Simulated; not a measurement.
# Y3LuO6: the band gap up the ladder of functionals

An exercise on one series of results from a longer session: the logs are not shown, and one member is left open.

The runs shown are made with an electronic-structure code. PAW datasets, plane waves. These are computed values for a spin-unpolarised cell that may be hypothetical; none is a measurement.

## The system as given

The cell was relaxed beforehand with r2SCAN.

It is monoclinic, Pm (No. 6); conventional cell a = 5.823 Å, b = 3.637 Å, c = 6.289 Å, β = 90.1°, 13.32 Å³ an atom. Around Y lie 7 O at 2.19–2.54 Å; around Lu lie 7 O at 2.15–2.58 Å; around O lie 2 Lu at 2.15 Å and 2 Y at 2.20–2.36 Å; around O lie 3 Y at 2.19 Å and 1 Lu at 2.25 Å; around O lie 4 Y at 2.50–2.58 Å and 2 Lu at 2.58 Å.

The structure in full:

```cif
data_structure
_symmetry_space_group_name_H-M 'Pm'
_symmetry_Int_Tables_number 6
_cell_length_a 5.8234
_cell_length_b 3.6365
_cell_length_c 6.2891
_cell_angle_alpha 90.000
_cell_angle_beta 90.079
_cell_angle_gamma 90.000
_cell_volume 133.18
loop_
_atom_site_label
_atom_site_type_symbol
_atom_site_symmetry_multiplicity
_atom_site_Wyckoff_symbol
_atom_site_fract_x
_atom_site_fract_y
_atom_site_fract_z
_atom_site_occupancy
Y1 Y 1 b 0.75554 0.50000 0.66888 1
Lu1 Lu 1 a 0.25536 0.00000 0.83189 1
O1 O 1 b 0.35015 0.50000 0.67122 1
O2 O 1 a 0.64144 0.00000 0.83202 1
O3 O 1 b 0.99648 0.50000 0.99783 1
Y2 Y 1 a 0.75244 0.00000 0.16478 1
Y3 Y 1 b 0.24976 0.50000 0.33388 1
O4 O 1 a 0.35035 0.00000 0.16213 1
O5 O 1 b 0.64604 0.50000 0.33424 1
O6 O 1 a 0.00244 0.00000 0.50313 1
```

Set-up of the first run:

input.yaml reads:

```yaml
crystal:
  lattice:
    - [5.8233775041, 0.0, 0.0039564605]
    - [0.0, 3.6365333536, 0.0]
    - [0.0044066691, 0.0, 6.2891097885]
  atoms:
    - { symbol: "Y", position: [0.7555374996, 0.5, 0.3311206925] }
    - { symbol: Lu, position: [0.2553585218, 0.0, 0.168114685] }
    - { symbol: O, position: [0.3501450027, 0.5, 0.328782953] }
    - { symbol: O, position: [0.6414372044, 0.0, 0.167975952] }
    - { symbol: O, position: [-0.00351646, 0.5, 0.0021676762] }
    - { symbol: "Y", position: [0.752442569, 0.0, 0.8352196861] }
    - { symbol: "Y", position: [0.2497638093, 0.5, 0.6661211362] }
    - { symbol: O, position: [0.3503513756, 0.0, 0.8378680279] }
    - { symbol: O, position: [0.6460437868, 0.5, 0.6657555715] }
    - { symbol: O, position: [0.0024366907, 0.0, 0.4968735995] }
kpoints:
  mp_grid: { grid: [4, 8, 4] }
  band_path:
    path:
      - [0.0, 0.0, 0.0]
      - [-2.670988067006e-36, -0.5, -1.714831421494e-18]
      - [3.116292051196e-20, -0.5, -0.5]
      - [-3.785953351286e-20, -2.179255715684e-20, -0.5]
      - [0.0, 0.0, 0.0]
      - [-0.5, -3.814610483772e-20, -0.5]
      - [-0.5, -0.5, -0.5]
      - [-2.670988067006e-36, -0.5, -1.714831421494e-18]
      - [-0.5, -0.5, 7.146205221908e-17]
      - [-0.5, -1.635354768089e-20, 7.317326247998e-17]
      - [0.0, 0.0, 0.0]
    npoints: 10
hamiltonian:
  xc: pbe
scf:
  occupations: { method: fermi_dirac, width: 0.02 }
  n_extra_bands: 6
output:
  forces: true
  stress: true
  eigenvalues: true
  write_density: true
  write_potential: true
  elf: true
  volumetric_format: npy
```

Launch:

```console
> dft run input.yaml --threads 4 --pin off --max-ram 6451MiB --backend cpu --events-out ev --progress --plain --runs-dir out
```

Among the steps run: Band structure with PBE; r2SCAN at the same geometry; Single point with HSE06; PBE+SOC; PBE0.

One table of the session follows, with a row left open; its other results are not shown here.

```
  level  gap (eV)
    PBE         ?
 r2SCAN      4.70
  HSE06      5.80
PBE+SOC      4.19
   PBE0      6.55
```

Q: Estimate the row for PBE from the others.

The run gave: gap (eV): 4.23. In the column «gap (eV)» it lies between PBE+SOC (4.19) and r2SCAN (4.70).

Meshes: PBE 4×8×4, r2SCAN 4×8×4, HSE06 4×4×2, PBE+SOC 4×8×4, PBE0 4×4×2

PBE+SOC gives the least gap, 4.19 eV, and PBE0 the largest, 6.55 eV. PBE reaches 73 % of the HSE06 value, and r2SCAN 81 %. PBE0 lies 0.74 eV above HSE06, which differs from it by screening the long-range exchange.

Limits of these values: Warnings in the runs' records: stress exchange threshold loose, stress scf threshold loose.

Run times: 5 timed runs behind this (inputs of 10 atoms) needed 22 s to 1.9 min of wall time each (median 1.8 min), on 4 threads of Arm Neoverse V2. For example: PBE band structure, 22 s; r2SCAN single point, 29 s; HSE06 single point, 1.8 min; PBE0 single point, 1.9 min. Each time covers all that its run computed. The hosts were shared with other jobs. The program was a development build.
